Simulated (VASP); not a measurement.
# Mg2Ge in VASP 6.6.1, single-point calculation

INCAR

```
ISIF = 2
LWAVE = .FALSE.
SIGMA = 0.02
IBRION = -1
ENCUT = 520
NSW = 0
PREC = Accurate
EDIFF = 1E-7
LASPH = .TRUE.
GGA = AM
LREAL = .FALSE.
ISMEAR = -1
NELM = 120
LCHARG = .FALSE.
NBANDS = 16
```

KPOINTS

```
KPOINTS created by Atomic Simulation Environment
0
Monkhorst-Pack
8 8 8
0 0 0
```

POSCAR

```
Ge Mg
 1.0000000000000000
     0.0000000000000000    3.1831012374999998    3.1512702252000002
     3.1831012374999998    0.0000000000000000    3.1512702252000002
     3.1831012374999998    3.1831012374999998    0.0000000000000000
 Ge  Mg
   1   2
Cartesian
  0.0000000000000000  0.0000000000000000  0.0000000000000000
  1.5915506187499997  1.5915506187499997  1.5756351126000001
  4.7746518562499984  4.7746518562499984  4.7269053377999999
```

The recommended PBE PAW datasets give the neutral cell 18 valence electrons.

Command

```
mpirun -np 1 vasp_std
```

**Question.** Predict the outcome of this run.

**Answer.** It converged. Results: gap between bands v and c on the k mesh 0.20 eV; least direct gap on the k mesh 1.48 eV; pressure 0.6 GPa. Band v is the last that the valence electrons fill when counted band by band, and c is the next.

OSZICAR

```
N       E                     dE             d eps       ncg     rms          rms(c)
DAV:   1     0.851728398704E+02    0.85173E+02   -0.88290E+03  5000   0.188E+03
DAV:   2     0.226485487218E+01   -0.82908E+02   -0.79398E+02  5120   0.419E+02
DAV:   3    -0.888407767407E+01   -0.11149E+02   -0.11118E+02  5840   0.903E+01
DAV:   4    -0.918328454125E+01   -0.29921E+00   -0.29918E+00  5504   0.150E+01
DAV:   5    -0.918970454968E+01   -0.64200E-02   -0.64200E-02  6112   0.246E+00    0.329E+00
DAV:   6    -0.877486996182E+01    0.41483E+00   -0.42650E-01  5848   0.320E+00    0.170E+00
DAV:   7    -0.868509637856E+01    0.89774E-01   -0.24356E-01  5848   0.312E+00    0.514E-01
DAV:   8    -0.868495590601E+01    0.14047E-03   -0.18769E-02  5832   0.191E+00    0.121E-01
DAV:   9    -0.868486034192E+01    0.95564E-04   -0.14856E-03  6024   0.631E-01    0.306E-02
DAV:  10    -0.868489852435E+01   -0.38182E-04   -0.75286E-05  5080   0.596E-02    0.112E-02
DAV:  11    -0.868492121070E+01   -0.22686E-04   -0.50064E-05  4904   0.509E-02    0.541E-03
DAV:  12    -0.868492065313E+01    0.55757E-06   -0.30485E-06  6360   0.175E-02    0.148E-03
DAV:  13    -0.868492078744E+01   -0.13431E-06   -0.54823E-07  5040   0.346E-03    0.433E-04
DAV:  14    -0.868492075390E+01    0.33541E-07   -0.22460E-08  4024   0.125E-03
   1 F= -.86849208E+01 E0= -.86849127E+01  d E =-.160636E-04
```

The shifted mesh misses Γ, so a band edge there is missed.

On sound settings PBE gives a gap of 0.07 eV on its mesh and a pressure of 1.8 GPa for the intended cell.

Cost: the VASP run behind this (3 atoms in its input) took 2.1 min (wall time) on one MPI rank of Intel Xeon Platinum 8488C. The host was shared with other jobs, which can slow a run.
